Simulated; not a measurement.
This is a relaxation of cell and atoms with a PAW code on a 12-atom cell of ZrSnO4 built on tetragonal HfO2 (relaxed group P2_1/m); the level of theory is PBE. It starts from a guessed cell.

input.yaml:
```yaml
crystal:
  lattice:
    - [4.91796984, 0.0, 0.0]
    - [0.0, 3.38335293, 0.0]
    - [0.0, 0.0, 6.76670585]
  atoms:
    - { symbol: Zr, position: [0.25, 0.25, 0.125] }
    - { symbol: Zr, position: [0.75, 0.75, 0.875] }
    - { symbol: O, position: [0.44720788, 0.25, 0.875] }
    - { symbol: O, position: [0.55279212, 0.75, 0.125] }
    - { symbol: O, position: [0.05279212, 0.75, 0.125] }
    - { symbol: O, position: [0.94720788, 0.25, 0.875] }
    - { symbol: Sn, position: [0.25, 0.25, 0.625] }
    - { symbol: Sn, position: [0.75, 0.75, 0.375] }
    - { symbol: O, position: [0.44720788, 0.25, 0.375] }
    - { symbol: O, position: [0.55279212, 0.75, 0.625] }
    - { symbol: O, position: [0.05279212, 0.75, 0.625] }
    - { symbol: O, position: [0.94720788, 0.25, 0.375] }
kpoints:
  mp_grid: { grid: [6, 8, 4] }
hamiltonian:
  xc: pbe
scf:
  occupations: { method: fermi_dirac, width: 0.02 }
relax:
  f_tol: 0.005
  cell: {}
```

**Question.** What wall time did it need on 1 × NVIDIA H100 80GB HBM3 with 2 threads of AMD EPYC 7R13 Processor (Zen 3) (shared host), load about 1.2 per core, and how much host memory at the peak?

**Answer.** About 2.8 min, with a peak of 1.3 GiB.

Output, abridged:
```
Functional definition: PBE
Crystal: 12 atoms, lattice volume = 112.593 Å³
Basis set: ecut = 420 eV, 2189 PW (Γ)
Bands: 62, of which v1, the nominal top of the filled ones, is band 50 counted from 1 (49 counted from 0)
Symmetry: 4 space group operations
Space group: P21/m (ITA 11)
k-points: 70 of 192
SCF iter   1: HF=-24960.134271 eV  Δρ=5.58e-3  dr2=1.61e-2
preconditioner: auto → Resta (q_TF=auto, 2.675 Å⁻¹)  ε∞=4.2  [insulator: Δε(μ)=3.875 eV  σ=0.020 eV  ℏωp=34.3 eV]
SCF iter   2: HF=-24960.133650 eV  Δρ=2.83e-3  dr2=3.62e-3
SCF iter   3: HF=-24960.133910 eV  Δρ=8.32e-4  dr2=6.31e-4
SCF iter   4: HF=-24960.133997 eV  Δρ=2.15e-4  dr2=3.26e-5
SCF iter   5: HF=-24960.133596 eV  Δρ=7.47e-5  dr2=4.99e-6
SCF iter   6: HF=-24960.133598 eV  Δρ=3.09e-5  dr2=8.29e-7
SCF iter   7: HF=-24960.133598 eV  Δρ=1.05e-5  dr2=1.00e-7
SCF iter   8: HF=-24960.133598 eV  Δρ=3.47e-6  dr2=9.95e-9
SCF 1 converged in 8 iterations: F = -24960.133598 eV  dr2 = 9.95e-9
relax step 1: F+E_penalty+E_count = -24960.13359827 eV  max|allowed force component| = 1.081e0 eV/Å  Δτ_max = 0.0000 Å  P = +67.542 GPa  Ω = 112.593 Å³
SCF 2 converged in 9 iterations: F = -24963.986810 eV  dr2 = 7.21e-8
relax step 2: F+E_penalty+E_count = -24963.98681046 eV  max|allowed force component| = 2.524e-1 eV/Å  Δτ_max = 0.0190 Å  P = +15.929 GPa  Ω = 128.775 Å³
SCF 3 converged in 8 iterations: F = -24964.341327 eV  dr2 = 2.77e-7
relax step 3: F+E_penalty+E_count = -24964.34132676 eV  max|allowed force component| = 1.817e-1 eV/Å  Δτ_max = 0.0278 Å  P = +3.257 GPa  Ω = 135.056 Å³
SCF 4 converged in 7 iterations: F = -24964.381364 eV  dr2 = 9.54e-7
relax step 4: F+E_penalty+E_count = -24964.38136392 eV  max|allowed force component| = 3.634e-1 eV/Å  Δτ_max = 0.0619 Å  P = +1.867 GPa  Ω = 136.852 Å³
SCF 5 converged in 6 iterations: F = -24964.391229 eV  dr2 = 8.96e-7
relax step 5: F+E_penalty+E_count = -24964.39122918 eV  max|allowed force component| = 9.120e-2 eV/Å  Δτ_max = 0.0336 Å  P = -0.177 GPa  Ω = 138.101 Å³
SCF 6 converged in 7 iterations: F = -24964.394838 eV  dr2 = 1.60e-7
relax step 6: F+E_penalty+E_count = -24964.39483805 eV  max|allowed force component| = 2.149e-1 eV/Å  Δτ_max = 0.0229 Å  P = +0.114 GPa  Ω = 137.947 Å³
SCF 7 converged in 6 iterations: F = -24964.393086 eV  dr2 = 4.63e-7
relax step 7: F+E_penalty+E_count = -24964.39308645 eV  max|allowed force component| = 1.262e-1 eV/Å  Δτ_max = 0.0233 Å  P = -0.219 GPa  Ω = 138.160 Å³  (rejected)
[…]
relax step 30: F+E_penalty+E_count = -24965.02227534 eV  max|allowed force component| = 2.482e-2 eV/Å  Δτ_max = 0.0055 Å  P = -0.024 GPa  Ω = 144.592 Å³  (rejected)
SCF 31 converged in 9 iterations: F = -24965.022225 eV  dr2 = 3.98e-11
relax step 31: F+E_penalty+E_count = -24965.02222467 eV  max|allowed force component| = 3.706e-3 eV/Å  Δτ_max = 0.0015 Å  P = -0.004 GPa  Ω = 144.653 Å³
SCF 32 converged in 5 iterations: F = -24965.023022 eV  dr2 = 8.27e-11
relax step 32: F+E_penalty+E_count = -24965.02302192 eV  max|allowed force component| = 3.341e-3 eV/Å  Δτ_max = 0.0000 Å  P = -0.001 GPa  Ω = 144.653 Å³  (SCF on a basis re-selected at this cell)
SCF 33 converged in 7 iterations: F = -24965.022990 eV  dr2 = 9.62e-10
relax step 33: F+E_penalty+E_count = -24965.02299001 eV  max|allowed force component| = 5.463e-3 eV/Å  Δτ_max = 0.0018 Å  P = +0.001 GPa  Ω = 144.674 Å³
SCF 34 converged in 6 iterations: F = -24965.022975 eV  dr2 = 6.88e-10
relax step 34: F+E_penalty+E_count = -24965.02297465 eV  max|allowed force component| = 4.329e-3 eV/Å  Δτ_max = 0.0004 Å  P = -0.003 GPa  Ω = 144.677 Å³
SCF 35 converged in 4 iterations: F = -24965.023106 eV  dr2 = 6.14e-11
relax step 35: F+E_penalty+E_count = -24965.02310573 eV  max|allowed force component| = 4.262e-3 eV/Å  Δτ_max = 0.0000 Å  P = -0.002 GPa  Ω = 144.677 Å³  (SCF on a basis re-selected at this cell)
Free energy (F): -24965.023106 eV
Fermi energy:    10.827666 eV
--- Forces (eV/Å), atoms counted from 1 ---
  atom   1  Zr    -0.00365      0.00000      0.00220
  atom   2  Zr      0.00365      0.00000    -0.00220
  atom   3  O       0.00040      0.00000      0.00057
  atom   4  O     -0.00040      0.00000    -0.00057
  atom   5  O     -0.00041      0.00000    -0.00047
  atom   6  O       0.00041      0.00000      0.00047
  atom   7  Sn    -0.00190      0.00000    -0.00426
  atom   8  Sn      0.00190      0.00000      0.00426
  atom   9  O       0.00011      0.00000    -0.00290
  atom  10  O     -0.00011      0.00000      0.00290
  atom  11  O       0.00172      0.00000      0.00154
  atom  12  O     -0.00172      0.00000    -0.00154
--- Stress (GPa, compression-positive) ---
       -0.008018       0.000000      -0.003894
        0.000000      -0.008104       0.000000
       -0.003894       0.000000       0.008905
  P = ⅓ Tr σ = -0.0024 GPa (-0.024 kbar)
--- Relaxed structure (30 steps of the walk, 27 accepted, 5 SCFs on fresh bases) ---
  F+E_penalty+E_count = -24965.02310573 eV   max|allowed force component| = 4.262e-3 eV/Å
  cell:  # Å, volume = 144.6774 Å³
    - [5.490934, 0.000000, -0.576042]
    - [0.000000, 3.510664, 0.000000]
    - [-0.792584, 0.000000, 7.588399]
  atoms:
    - { symbol: Zr, position: [0.262743, 0.250000, 0.086757] }
    - { symbol: Zr, position: [0.737257, 0.750000, 0.913243] }
    - { symbol: O, position: [0.433651, 0.250000, 0.866124] }
    - { symbol: O, position: [0.566349, 0.750000, 0.133876] }
    - { symbol: O, position: [0.081137, 0.750000, 0.114236] }
    - { symbol: O, position: [0.918863, 0.250000, 0.885764] }
    - { symbol: Sn, position: [0.269058, 0.250000, 0.589713] }
    - { symbol: Sn, position: [0.730942, 0.750000, 0.410287] }
    - { symbol: O, position: [0.427269, 0.250000, 0.367487] }
    - { symbol: O, position: [0.572731, 0.750000, 0.632513] }
    - { symbol: O, position: [0.084347, 0.750000, 0.620221] }
    - { symbol: O, position: [0.915653, 0.250000, 0.379779] }
```

In 30 steps the volume changed by +28.5 %; between the first SCF and the last, each on a basis chosen for its cell, the energy fell by 407 meV an atom. At the end: it is monoclinic, P2_1/m (No. 11); a = 5.521 Å, b = 3.511 Å, c = 7.630 Å, β = 102.0° in the conventional setting, 12.06 Å³ an atom. Zr has 7 O at 2.05–2.40 Å; O has 3 Zr at 2.09–2.40 Å and 1 Sn at 2.12 Å; O has 3 Zr at 2.05–2.18 Å; Sn has 7 O at 2.06–2.40 Å; O has 3 Sn at 2.06–2.40 Å and 1 Zr at 2.15 Å; O has 3 Sn at 2.07–2.25 Å.

All values are calculated for a non-magnetic cell, which may be hypothetical.
